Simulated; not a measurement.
Two free-standing sheets computed with an electronic-structure code: RuF2 (1T monolayer, relaxed with r2SCAN, a = 3.227 Å); SiS2 (2H monolayer, relaxed with r2SCAN, a = 3.230 Å). Levels count from the vacuum; they are Kohn-Sham or hybrid levels of free sheets, without interface dipoles, strain from stacking or quasiparticle shifts. All cells are spin-unpolarised, without nuclear motion, and some may be hypothetical.

| level | RuF2 valence top (eV) | RuF2 conduction bottom (eV) | SiS2 valence top (eV) | SiS2 conduction bottom (eV) |
| --- | --- | --- | --- | --- |
| r2SCAN | -5.41 | -3.89 | -5.81 | -5.35 |
| HSE06 | -6.44 | -3.12 | -6.07 | -5.16 |
| PBE0 | -6.86 | -2.73 | -6.43 | -4.81 |

**Work out the band offsets of the pair with HSE06.** Valence offset: -6.07 − (-6.44) = 0.37 eV, with SiS2 on top. Conduction offset: |-3.12 − (-5.16)| = 2.04 eV, with SiS2 lower.

**Which type of alignment is that, and where do carriers collect?** Type I: both edges of SiS2 lie inside the gap of RuF2, so electrons and holes collect in SiS2. The levels disagree: r2SCAN type II, HSE06 type I, PBE0 type I.

**What is the lattice mismatch?** (3.230 − 3.227)/3.227 = +0.1 %, small enough for a commensurate stack with little strain.

**Do the edges of SiS2 straddle the water redox levels at pH 0, −4.44 and −5.67 eV?** The conduction bottom, -5.16 eV, lies 0.72 eV below H⁺/H₂, and the valence top, -6.07 eV, 0.40 eV below O₂/H₂O: no.

Spin-orbit coupling is left out.

Where an edge lies off the special points, it is a point of the mesh or the k point where a search put PBE's edge or least direct gap, reused for the other functionals, whose own edges may lie a little apart.

The meshes of the hybrids are coarse, so their gaps aren't converged to the digits shown.

Cost: 12 timed runs behind this (inputs of 3 atoms) took 3.2 to 58 s of wall time each (median 19 s), on 2 threads of AMD EPYC 7R13 (Zen 3), plus one NVIDIA H100 GPU for 8 of the runs. Among them: PBE band structure (2 runs), 3.2 to 5.1 s each on 2 threads; PBE0 single point (2 runs), 35 to 45 s each on one NVIDIA H100 GPU, with 2 threads. The times give a sense of scale, and aren't a controlled comparison. The hosts were shared, and the program was a development build.
